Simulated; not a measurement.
Level of theory: DFT PBE, scalar-relativistic, plane waves, PAW. Each cell gets a short relaxation within its symmetry: 420 eV, a coarse mesh through Γ, smearing of 0.2 eV, at most 16 steps to 0.08 eV/Å and 0.8 GPa. No spin polarisation. Energies are free energies per atom, good to about 0.1 eV/atom between metallic cells, end volumes are rough, and groups of ends are read at 0.1 Å.

Two unrelaxed guesses for Os3Au:

A.

```xyz
4
Lattice="-2.4239 2.4239 2.9066 2.4239 -2.4239 2.9066 2.4239 2.4239 -2.9066" Properties=species:S:1:pos:R:3 pbc="T T T"
Os    0.0000    2.4239    0.0000
Os    2.4239    0.0000    0.0000
Os    0.0000    0.0000    0.0000
Au    0.0000    0.0000    2.9066
```

B.

```xyz
8
Lattice="7.9349 0.0000 0.0000 -3.9674 6.8718 0.0000 0.0000 0.0000 2.9884" Properties=species:S:1:pos:R:3 pbc="T T T"
Os    0.0000    2.9031    0.7471
Os    1.4533    5.4202    0.7471
Os   -1.4533    5.4202    0.7471
Os    3.9674    3.9687    2.2413
Os    2.5142    1.4516    2.2413
Os    5.4207    1.4516    2.2413
Au    0.0000    4.5812    2.2413
Au    3.9674    2.2906    0.7471
```

**Question.** Compare their energies before and after the relaxation.

**Answer.** As given, A is lower by 2.06 eV/atom. Relaxed, B is lower by 0.68 eV/atom, so the order turns round. A goes from I4/mmm at 17.1 Å³/atom to Im-3m at 17.4 Å³/atom and gains 0.48 eV/atom. B goes from P6_3/mmc at 20.4 Å³/atom to P6_3/mmc at 18.3 Å³/atom and gains 3.21 eV/atom. The closest pair in A goes from Os–Au and Os–Os at 2.42 Å to Os–Au and Os–Os at 2.59 Å. The closest pair in B goes from Os–Au at 2.25 Å to Os–Os at 2.55 Å. At the end: counting all near atoms (those within 1.25 times the shortest distance at each site), A has Os 6, Au 6 and B has Os 8, Au 8. The lowest end among all the guesses of this search lies 0.46 eV/atom under the better of the two.

These runs have no spin–orbit coupling, which can matter for Au and Os.

Cost: of two of the runs behind this (PBE cell relaxation; inputs of 4 to 8 atoms), the shorter took 25 s of wall time and the longer 55 s, on one thread of Arm Neoverse V2. Launch command: `dft run input.yaml --threads 1 --pin off --max-ram 2560MiB --backend cpu --events-out ev --progress --plain --runs-dir out`. The hosts were shared, so the times are rough. The program was a development build.
